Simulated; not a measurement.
Theory: DFT PBE, scalar-relativistic, plane waves, PAW. All cells share a 420 eV cutoff and Γ-centred k meshes spaced at most about 0.3 Å⁻¹ (about 0.25 or finer for metals, 2π included). No spin polarisation.

All energies are static (0 K, no zero-point motion).

**Question.** Order these relaxed structures of Zn₂SbO₄ by energy, lowest first, with the energy over the lowest of them.
A. Space group R-3m (No. 166), trigonal, a = 3.373 Å, c = 35.746 Å. Around Zn lie 3 O at 1.95 Å and 1 O at 2.33 Å; Sb is surrounded by 6 O at 2.18 Å; O on its first site is surrounded by 3 Zn at 1.95 Å and 1 Zn at 2.33 Å; around O on its second site lie 3 Sb at 2.18 Å.
B. Space group Fd-3m (No. 227), cubic, a = 8.853 Å. Zn is surrounded by 6 O at 2.14 Å; around Sb lie 4 O at 2.04 Å; around O lie 1 Sb at 2.04 Å and 3 Zn at 2.14 Å.

**Answer.** B (0 meV/atom), A (92 meV/atom). Forms: B spinel type, Fd-3m; A R-3m. Counting O atoms around Sb and Zn (those within 1.25 times the shortest such distance or 1.15 times the sum of covalent radii, 1.27 where that leaves under three; a plus sign parts nearer from farther groups): B has Zn 6, Sb 4; A has Zn 3+1, Sb 6. Both come from invented guesses. The lowest form computed isn't among them: it has space group Pbam (No. 55), 12.6 Å³/atom and lies 32 meV/atom below the best shown.

No dispersion correction is applied, so the spacing and binding between layers, chains or molecules are poorly described (R-3m), and this can change margins and order among such cells. Spin–orbit coupling, which can matter for Sb, is left out. In R-3m an odd number of electrons in the primitive cell allows no gap without spin; a larger cell or a magnetic state could open one. A magnetic state wasn't ruled out in cells without spin, among them R-3m. Cells relaxed within their symmetry can be saddle points. Some types were kept out of the candidates beforehand, so the set may lack a known form.
